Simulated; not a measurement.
Level of theory: DFT PBE, scalar-relativistic, plane waves, PAW. All cells share a 420 eV cutoff and Γ-centred k meshes spaced at most about 0.3 Å⁻¹ (about 0.25 or finer for metals, 2π included). No spin polarisation.

All energies are static (0 K, no zero-point motion).

Compare these two cells of Al₂Pt, each relaxed at this level.

A. Space group Amm2 (No. 38), orthorhombic, a = 4.159 Å, b = 8.117 Å, c = 5.741 Å. Around Al on a site of symmetry mm2 lie 4 Pt at 2.61 Å and 6 Al at 2.65–2.80 Å; Al on a site of symmetry m has 2 Pt at 2.55 Å, 5 Al at 2.65–2.93 Å, 2 Pt at 2.87 Å and 2 Al at 3.19 Å; Al on a second site of symmetry mm2 is surrounded by 4 Pt at 2.60–2.69 Å and 6 Al at 2.80–2.93 Å; Pt is surrounded by 6 Al at 2.55–2.69 Å, 2 Al at 2.87 Å and 3 Pt at 3.03–3.10 Å.

B. Space group I4/mmm (No. 139), tetragonal, a = 3.413 Å, c = 7.903 Å. Al is surrounded by 1 Al at 2.57 Å, 5 Pt at 2.67–2.73 Å and 4 Al at 2.78 Å; around Pt lie 10 Al at 2.67–2.73 Å and 4 Pt at 3.41 Å.

Question: Which is lower in energy, and by how much?

Answer: B is lower, by 90 meV/atom. A has space group Amm2 (No. 38), 16.2 Å³/atom and no gap on its mesh; B has space group I4/mmm (No. 139), 15.3 Å³/atom and no gap. Counting all near atoms (those within 1.25 times the shortest distance at each site; a slash parts the counts of unlike sites), A has Al 10/11, Pt 11 and B has Al 10, Pt 10. The denser one is the lower, and pressure would at first widen the difference. Origin: A, invented, then shaken at random and relaxed again; B, invented. The lowest form computed isn't among them: it has the fluorite type, space group Fm-3m (No. 225), 17.5 Å³/atom, is reached from a cell as deposited in COD and lies 172 meV/atom below the best shown.

These runs have no spin–orbit coupling, which can matter for Pt. Cells relaxed within their symmetry can be saddle points. Some candidate types were left out of the draw beforehand, so a known form may be missing.
